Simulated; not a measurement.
Two free-standing sheets computed with an electronic-structure code: GeH (chair-type functionalised monolayer, relaxed with r2SCAN, a = 4.012 Å); ZrSe2 (1T monolayer, relaxed with r2SCAN, a = 3.811 Å). Levels count from the vacuum; they are Kohn-Sham or hybrid levels of free sheets, without interface dipoles, strain from stacking or quasiparticle shifts. Simulated, non-magnetic, generated structures, which need not be known phases.

```
    level  GeH valence top (eV)  GeH conduction bottom (eV)  ZrSe2 valence top (eV)  ZrSe2 conduction bottom (eV)
      PBE                 -4.86                       -3.64                   -5.67                         -5.08
   r2SCAN                 -5.04                       -3.50                   -6.02                         -5.11
    HSE06                 -5.25                       -3.27                   -6.22                         -4.97
HSE06+SOC                 -5.14                       -3.27                   -6.05                         -4.96
     PBE0                 -5.57                       -2.97                   -6.54                         -4.64
```

Work out the band offsets of the pair with HSE06+SOC.
Valence offset: -5.14 − (-6.05) = 0.91 eV, with GeH on top. Conduction offset: |-3.27 − (-4.96)| = 1.69 eV, with ZrSe2 lower.

Which type of alignment is that, and where do carriers collect?
Type II: holes collect in GeH and electrons in ZrSe2, across an interlayer gap of -4.96 − (-5.14) = 0.18 eV. The levels disagree: PBE type III, r2SCAN type III, HSE06 type II, HSE06+SOC type II, PBE0 type II.

What is the lattice mismatch?
(3.811 − 4.012)/4.012 = -5.0 %, so a stack forms a moiré pattern or strains both layers.

Do the edges of GeH straddle the water redox levels at pH 0, −4.44 and −5.67 eV?
The conduction bottom, -3.27 eV, lies 1.17 eV above H⁺/H₂, and the valence top, -5.14 eV, 0.53 eV above O₂/H₂O: no.

Only the levels marked +SOC include spin-orbit coupling.

The meshes of the hybrids are coarse, so their gaps aren't converged to the digits shown.

Run times: 14 timed runs behind this (inputs of 3 to 4 atoms) needed 5.9 s to 1.7 min of wall time each (median 43 s), on 2 threads of AMD EPYC 7R13 (Zen 3), plus one NVIDIA H100 GPU for 10 of the runs. Of these: PBE band structure (2 runs), 5.9 to 7 s each on 2 threads; r2SCAN relaxation (2 runs), 13 to 39 s each on one NVIDIA H100 GPU, with 2 threads; PBE relaxation (2 runs), 42 to 43 s each on one NVIDIA H100 GPU, with 2 threads; PBE0 single point (2 runs), 55 to 70 s each on one NVIDIA H100 GPU, with 2 threads. Each time covers all that its run computed. The hosts were shared, so the times are rough. The program was a development build.
